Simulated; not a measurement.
These are results of DFT PBE, scalar-relativistic, plane waves, PAW, and for the lanthanide a 4f-in-core norm-conserving potential, not measurements. Several structures of NdBi2S3 from a search were relaxed, and the powder pattern of one of them was computed from 10° to 70° in 2θ (λ = 1.5406 Å).

Cu Kα1 powder pattern (kinematic, no thermal factors).
```
2θ (°)  relative intensity
 15.31                  36
 17.54                  33
 22.36                  39
 27.22                 100
 28.05                  11
 30.91                  29
 31.84                  76
 35.51                  20
 36.58                  11
 38.49                  41
 42.23                   4
 42.94                   7
 44.97                  42
 45.64                  28
 47.12                   6
 48.42                   9
 49.26                   2
 51.40                   9
 52.76                  11
 53.84                   3
 53.96                  33
 54.44                   2
 56.15                  22
 57.99                  13
 58.17                   1
 59.86                   2
 61.19                  22
 63.92                   1
 64.41                   1
 64.46                   2
 66.53                   9
 67.69                   9
 67.85                   2
 68.73                   3
 69.10                  13
 69.41                   2
```

Problem. Which structure gives it?
A.

```cif
data_structure
_symmetry_space_group_name_H-M 'P4/mmm'
_symmetry_Int_Tables_number 123
_cell_length_a 3.6382
_cell_length_b 3.6382
_cell_length_c 10.7263
_cell_angle_alpha 90.000
_cell_angle_beta 90.000
_cell_angle_gamma 90.000
_cell_volume 141.98
loop_
_atom_site_label
_atom_site_type_symbol
_atom_site_symmetry_multiplicity
_atom_site_Wyckoff_symbol
_atom_site_fract_x
_atom_site_fract_y
_atom_site_fract_z
_atom_site_occupancy
Nd1 Nd 1 a 0.00000 0.00000 0.00000 1
Bi1 Bi 2 g 0.00000 0.00000 0.35135 1
S1 S 2 h 0.50000 0.50000 0.14462 1
S2 S 1 d 0.50000 0.50000 0.50000 1
```

B.

```cif
data_structure
_symmetry_space_group_name_H-M 'I4mm'
_symmetry_Int_Tables_number 107
_cell_length_a 5.6172
_cell_length_b 5.6172
_cell_length_c 11.5625
_cell_angle_alpha 90.000
_cell_angle_beta 90.000
_cell_angle_gamma 90.000
_cell_volume 364.82
loop_
_atom_site_label
_atom_site_type_symbol
_atom_site_symmetry_multiplicity
_atom_site_Wyckoff_symbol
_atom_site_fract_x
_atom_site_fract_y
_atom_site_fract_z
_atom_site_occupancy
Nd1 Nd 2 a 0.00000 0.00000 0.15206 1
Bi1 Bi 4 b 0.00000 0.50000 0.35056 1
S1 S 4 b 0.00000 0.50000 0.12735 1
S2 S 2 a 0.50000 0.50000 0.40340 1
```

C.

```cif
data_structure
_symmetry_space_group_name_H-M 'P-3m1'
_symmetry_Int_Tables_number 164
_cell_length_a 4.5156
_cell_length_b 4.5156
_cell_length_c 9.1819
_cell_angle_alpha 90.000
_cell_angle_beta 90.000
_cell_angle_gamma 120.000
_cell_volume 162.14
loop_
_atom_site_label
_atom_site_type_symbol
_atom_site_symmetry_multiplicity
_atom_site_Wyckoff_symbol
_atom_site_fract_x
_atom_site_fract_y
_atom_site_fract_z
_atom_site_occupancy
Nd1 Nd 1 a 0.00000 0.00000 0.00000 1
Bi1 Bi 2 d 0.33333 0.66667 0.37460 1
S1 S 2 d 0.33333 0.66667 0.85254 1
S2 S 1 b 0.00000 0.00000 0.50000 1
```

Solution. B. Its strongest line, at 2θ = 27.22°, has d = λ/(2 sin θ) = 3.274 Å and is the (1 1 2) reflection of the conventional I4mm cell with a = 5.617 Å, c = 11.562 Å. The others have their strongest lines at 30.0° (P-3m1); 35.2° (P4/mmm). In energy it is the lowest of those shown.

These are computed cells and needn't be stable.

The lanthanide is trivalent by construction, without f bands, f moments or other valences.

Cost: 3 of the runs behind this (PBE cell relaxation; inputs of 6 atoms) needed 34 to 84 s of wall time each, on one thread of AMD EPYC 9R45 (Zen 5). Launch command: `dft run input.yaml --threads 1 --pin off --max-ram 2816MiB --backend cpu --events-out ev --progress --plain --runs-dir out`. The hosts were shared with other jobs. The program was a development build.
